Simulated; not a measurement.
## B started on an O site next to O started in the widest void in cubic perovskite SrSnO3, 41 atoms, charge 0

Method: DFT, PBEsol, PAW, plane waves.

Command:

```sh
dft run in.yaml --threads 7 --pin off --max-ram 13300MiB --runs-dir r --events-out ev --progress --plain
```

The input less its lattice and atoms (starting moments on atoms near the defect: 1 μB in all):

```yaml
crystal:
  symmetry: { detect: false }
kpoints:
  mp_grid: { grid: [1, 1, 1], shift: [0.25, 0.25, 0.25] }
hamiltonian:
  xc: pbesol
magnetization:
  spin_polarized: true
scf:
  occupations: { method: fermi_dirac, width: 0.01 }
relax:
  f_tol: 0.03
  max_steps: 80
  escape_saddle: false
  adjacent_minimum: "off"
output:
  forces: true
  eigenvalues: true
  populations: true
```

Start:

```xyz
41
Lattice="8.1167 0.0000 0.0000 0.0000 8.1167 0.0000 0.0000 0.0000 8.1167" Properties=species:S:1:pos:R:3 pbc="T T T"
Sr    8.0809    0.0140    0.0137
Sr    8.1003    8.1134    4.0961
Sr    0.0100    4.0745    0.0234
Sr    8.0937    4.0376    4.0494
Sr    4.0633    0.0085    8.1145
Sr    4.0632    8.1120    4.0850
Sr    4.0580    4.0273    0.0215
Sr    4.0782    4.0393    4.0568
Sn    2.0084    2.0020    2.0281
Sn    1.9829    2.0457    6.0990
Sn    1.9932    6.1213    2.0392
Sn    2.0137    6.0853    6.1281
Sn    6.0670    2.0151    2.0166
Sn    6.1016    2.0164    6.0904
Sn    6.0605    6.1012    2.0403
Sn    6.1222    6.0844    6.0737
O     2.0502    2.0860    0.0215
O     2.0085    6.0528    0.0182
O     2.0552    6.0890    4.0461
O     6.0866    2.0447    8.1072
O     6.0573    1.9954    4.0302
O     6.0881    6.1165    8.1140
O     6.0893    6.0965    4.0339
O     0.0048    2.0181    2.0175
O     0.0171    2.0319    6.1094
O     0.0416    6.0960    2.0351
O     8.0980    6.0880    6.0807
O     4.0636    1.9965    2.0296
O     4.0558    2.0600    6.0954
O     4.0387    6.0684    2.0411
O     4.0259    6.0543    6.0926
O     2.0249    0.0219    2.0554
O     2.0576    8.1151    6.0730
O     2.0344    4.0425    1.9910
O     2.0305    4.0615    6.0774
O     6.0857    0.0171    2.0183
O     6.0804    0.0066    6.1143
O     6.0973    4.0906    2.0360
O     6.1161    4.0919    6.1224
O     2.0140    4.0622    4.0713
B     1.9985    1.9827    4.0626
```

Steps:

```tsv
step	energy less the first (eV)	largest force component (eV/Å)
start	0.000	5.346
1	-3.720	6.149
2	-6.153	6.226
3	-7.224	3.407
4	-7.589	3.243
5	-7.994	2.092
6	-8.385	0.326
7	-8.955	1.756
8	-9.292	1.693
9	-9.581	0.271
10	-9.607	0.217
11	-9.657	0.303
12	-9.670	0.108
13	-9.672	0.045
14	-9.672	0.013
```

A structure on the way, about -6.15 eV from the start:

```xyz
41
Lattice="8.1167 0.0000 0.0000 0.0000 8.1167 0.0000 0.0000 0.0000 8.1167" Properties=species:S:1:pos:R:3 pbc="T T T"
Sr    8.0726    8.0928    0.0284
Sr    8.0664    8.0191    4.0685
Sr    8.1092    4.0998    0.0396
Sr    7.8570    4.1207    4.0385
Sr    4.0645    8.0885    8.1063
Sr    4.0907    8.0207    4.0877
Sr    4.0561    4.0713    0.0100
Sr    4.2990    4.1251    4.0634
Sn    2.0116    2.0191    1.9436
Sn    2.0133    2.0314    6.1848
Sn    2.0130    6.0951    2.0407
Sn    2.0335    6.0962    6.1056
Sn    6.0772    2.0208    2.0315
Sn    6.0775    2.0290    6.0937
Sn    6.0687    6.0917    2.0262
Sn    6.0963    6.0830    6.1001
O     2.0539    2.0604    0.0004
O     2.0061    6.0708    0.0080
O     2.0454    6.2127    4.0646
O     6.0845    2.0386    0.0030
O     6.0762    1.9901    4.0621
O     6.0952    6.1233    0.0072
O     6.0868    6.1294    4.0584
O     8.0828    2.0228    2.0104
O     8.0885    2.0197    6.1093
O     8.1069    6.1023    2.0338
O     8.1095    6.1119    6.0778
O     4.0740    2.0058    2.0336
O     4.0760    2.0534    6.0934
O     4.0553    6.0809    2.0259
O     4.0684    6.0709    6.0967
O     2.0331    8.0980    1.9864
O     2.0560    8.0925    6.1267
O     2.0348    4.0740    1.8257
O     2.0147    4.0847    6.2549
O     6.0955    8.1135    2.0137
O     6.0786    0.0001    6.1065
O     6.1028    4.0648    2.0189
O     6.1170    4.0649    6.1204
O     2.0179    3.7136    4.0638
B     2.0176    2.2481    4.0668
```

End:

```xyz
41
Lattice="8.1167 0.0000 0.0000 0.0000 8.1167 0.0000 0.0000 0.0000 8.1167" Properties=species:S:1:pos:R:3 pbc="T T T"
Sr    7.9491    7.9988    0.0068
Sr    0.1930    0.0120    4.0596
Sr    7.9470    3.9299    0.0059
Sr    7.8632    4.4075    4.0606
Sr    3.9752    7.8821    0.0048
Sr    4.0486    0.0665    4.0625
Sr    3.9383    3.9908    0.0043
Sr    4.2738    4.2330    4.0633
Sn    2.0179    1.9931    1.8805
Sn    2.0238    1.9936    6.2449
Sn    2.0161    6.0398    2.0121
Sn    2.0155    6.0400    6.1147
Sn    6.0658    2.0211    2.0373
Sn    6.0669    2.0224    6.0902
Sn    6.0584    6.1178    2.0090
Sn    6.0595    6.1187    6.1171
O     2.5908    1.7575    0.0046
O     1.7772    6.4895    0.0028
O     2.3888    6.1004    4.0662
O     5.7913    2.3536    0.0090
O     6.5255    1.7958    4.0627
O     6.4385    5.9218    0.0050
O     5.7887    6.2962    4.0628
O     8.0807    1.7954    1.5966
O     8.0840    1.7743    6.5116
O     8.0959    6.3100    2.3623
O     8.0908    6.3351    5.7612
O     4.0662    2.2512    2.4496
O     4.0684    2.2771    5.6853
O     4.0568    5.8314    1.7071
O     4.0615    5.8071    6.4084
O     2.2565    8.0842    2.2389
O     2.2871    8.0811    5.8999
O     1.8138    4.0565    1.4972
O     1.7909    4.0606    6.6244
O     5.8173    0.0000    1.7495
O     5.7903    0.0035    6.3707
O     6.2709    4.0831    2.2740
O     6.3044    4.0804    5.8654
O     1.9482    3.6240    4.0651
B     1.8706    2.3643    4.0661
```

Self-consistency was reached.

Time: 120 s of wall time on 7 threads of a Neoverse-V2 processor, on a host shared with other runs; peak host memory 1.7 GiB.

Task: How much energy did the relaxation gain, and which atom moved most?

Result: 9.67 eV in 14 steps, from a start with small random displacements (neighbours that lie too close to an added atom are first pushed off) (the gain also holds any tilting of the ideal host); atom 17 (O) moved 0.63 Å, the median atom 0.36 Å (drift of the whole cell removed).

The moment started at 1 μB and ended at 1.0 μB; no other spin state is shown. The one k point has no symmetry partners, which can distort the end along one axis.
